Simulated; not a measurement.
SiS2 (P-3m1) at 2 levels of theory

One geometry, relaxed with PBE+D3(BJ); plane waves with PAW potentials, scalar-relativistic. No spin polarisation. Gaps are the least over mesh and band path; pressure is positive in compression.

```cif
data_structure
_symmetry_space_group_name_H-M 'P-3m1'
_symmetry_Int_Tables_number 164
_cell_length_a 3.2681
_cell_length_b 3.2681
_cell_length_c 5.7502
_cell_angle_alpha 90.000
_cell_angle_beta 90.000
_cell_angle_gamma 120.000
_cell_volume 53.19
loop_
_atom_site_label
_atom_site_type_symbol
_atom_site_symmetry_multiplicity
_atom_site_Wyckoff_symbol
_atom_site_fract_x
_atom_site_fract_y
_atom_site_fract_z
_atom_site_occupancy
Si1 Si 1 b 0.00000 0.00000 0.50000 1
S1 S 2 d 0.33333 0.66667 0.73008 1
```

```csv
level,cutoff (eV),k mesh,gap (eV),pressure (GPa)
PBE+D3(BJ),420,12×12×6,1.35,0.0
```

Q: What comes out on the same cell with r2SCAN?

A:
```
 level  cutoff (eV)   k mesh  gap (eV)  pressure (GPa)
r2SCAN          500  12×12×6      1.70             1.4
```

The cell holds layers, chains or molecules whose binding is poorly described in rows without D3.

It was reached by relaxing an invented guess, and it needn't be the stable form of this composition.

Wall times with 3 atoms in the input, where recorded: PBE+D3(BJ) cell relaxation, 22 s; PBE+D3(BJ) single point, 49 s; r2SCAN single point, 66 s. They ran on one thread of Intel Xeon Platinum 8488C (Sapphire Rapids). Each time covers all that its run computed. The hosts were shared, and the program was a development build.
